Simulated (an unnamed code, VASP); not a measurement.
# SnTe2: VASP beside the unnamed code

```
Sn Te
1.0
     3.13584   -3.13584    0.00000
     3.13584    3.13584    0.00000
     0.00000    0.00000    4.80772
Sn Te
1 2
Cartesian
  0.0000 0.0000 2.4039
  3.1358 -1.5679 0.0000
  3.1358 1.5679 0.0000
```

Alike in both runs: task single point; functional PBE; k mesh 4 × 4 × 4; occupations gaussian, width 0.1 eV; no spin polarisation.

|  | VASP | unnamed code |
| --- | --- | --- |
| version | VASP 6.6.1 | unnamed code |
| potentials or method | VASP PAW PBE potentials, release 64 (Sn_d, Te) | scalar-relativistic, plane waves, PAW |
| plane-wave cutoff (eV) | 520 | 420 |
| valence electrons in the cell | 26 | 46 |

|  | VASP | unnamed code | unnamed code less VASP |
| --- | --- | --- | --- |
| gap on the k mesh at the Fermi level (eV) | none | none | - |
| pressure (GPa) | 9.4 | 9.4 | +0.03 |
| largest component of the traceless stress (GPa) | 6.75 | 6.71 | -0.039 |
| rms of the force components (eV/Å) | 0.525 | 0.523 | -0.0021 |

Atom by atom the forces differ by 0.002 eV/Å (rms over components). A gap of «none» marks a metal or a gap that the smearing closes. The two sets of potentials don't hold the same shells in valence.

Caveats: forces of over 1 eV/Å show positions far from the minimum, so gaps and moduli don't describe the material at rest. The runs have no spin-orbit coupling, so splittings on Te are missing.

Run times:

|  | VASP | unnamed code |
| --- | --- | --- |
| wall time | not given | 3.2 s |
| run on | 1 core | 1 thread |
| processor | Intel Xeon Platinum 8259CL (Skylake/Cascade Lake) | Arm Neoverse V2 |
| launch command | `mpirun -np 1 vasp_std > vasp.out` | `dft run input.yaml --threads 1 --pin off --max-ram 2048MiB --backend cpu --events-out ev --progress --plain --runs-dir out` |

Each time is that of a single run on a shared host, so it is rough. A run may also have computed things that aren't shown. The unnamed code was a development build. These times show the scale of the cost.
